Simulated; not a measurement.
## Structure search for Os4C

These are results of an electronic-structure code, DFT PBE, scalar-relativistic, plane waves, PAW, not measurements. All cells share a 420 eV cutoff and Γ-centred k meshes spaced at most about 0.3 Å⁻¹ (about 0.25 or finer for metals, 2π included). No spin polarisation.

Energies over the elements count from the elements' standard structures at the same level, with no fitted energy shifts.

Temperature and zero-point effects are left out. Only the structures computed here compete, so a lower one can exist. The k mesh leaves some 4 meV/atom of noise in the energy of each metallic cell. These runs have no spin–orbit coupling, which can matter for Os. The reference form of C is held partly by dispersion forces, which this level lacks.

Invented guesses were relaxed alike, and ends that match in structure were merged. ΔE counts from the first row. Coordination counts Os atoms around C (those within 1.25 times the shortest such distance or 1.15 times the sum of covalent radii; a plus sign parts nearer from farther groups; the shortest distance is added where it is long for a bond). The ends were matched against large subsets of the Crystallography Open Database and the Materials Project, so a missing match doesn't prove that a structure is unreported.

```csv
#,reached from,type and space group,atoms,Å³/atom,coordination,ΔE (meV/atom),gap on mesh (eV),in databases
1,"a relaxed cell, shaken at random and relaxed again",P4mm (No. 99),5,13.1,C 5+1,0,0.00,no match
2,random cell,Pm-3m (No. 221),5,13.1,C 6,53,0.00,no match
3,Ba4Rh type (Fd-3m),Fd-3m (No. 227),10,13.6,C 4,60,0.00,no match
4,random cell,Im-3m (No. 229),5,14.1,C 8,754,0.00,no match
5,random cell,F-43m (No. 216),5,25.3,C 4,1707,0.00,no match
6,random cell,Pm-3m (No. 221),5,20.4,C 12+8 from 3.3 Å,3019,0.00,no match
```

The lowest: Space group P4mm (No. 99), tetragonal, a = 3.942 Å, c = 4.229 Å. Around Os on a site of symmetry 2mm lie 2 C at 2.04 Å, 10 Os at 2.66–2.91 Å and 2 Os at 3.14 Å; around Os on a site of symmetry 4mm lie 1 C at 1.92 Å, 1 C at 2.31 Å, 8 Os at 2.66–2.80 Å and 4 Os at 3.14 Å; Os on a second site of symmetry 4mm is surrounded by 12 Os at 2.80–2.91 Å and 4 C at 3.22 Å; C is surrounded by 1 Os at 1.92 Å, 4 Os at 2.04 Å, 1 Os at 2.31 Å and 4 Os at 3.22 Å. Its energy over the elements is +0.63 eV/atom. The separate elements lie lower, so it is unstable against them. An observed structure of this formula, if there is one, may be missing.

```
Os C
1.0
     3.94210    0.00000    0.00000
     0.00000    3.94210    0.00000
     0.00000    0.00000    4.22911
Os C
4 1
Direct
  0.50000 0.00000 0.95858
  0.50000 0.50000 0.53649
  0.00000 0.50000 0.95858
  0.00000 0.00000 0.46355
  0.50000 0.50000 0.08343
```

The second: Space group Pm-3m (No. 221), cubic, a = 4.028 Å. Os on a site of symmetry 4/mmm has 2 C at 2.01 Å and 12 Os at 2.85 Å; Os on a site of symmetry m-3m is surrounded by 12 Os at 2.85 Å; around C lie 6 Os at 2.01 Å. Counting Os atoms around C, the first has C 5+1 and the second has C 6. Shaken at random and relaxed again, row 2 falls into row 1, 53 meV/atom lower, so it is a saddle point or a shallow minimum. Cells without such a test can be saddle points. Some candidate types were left out of the draw beforehand, so a known form may be missing.
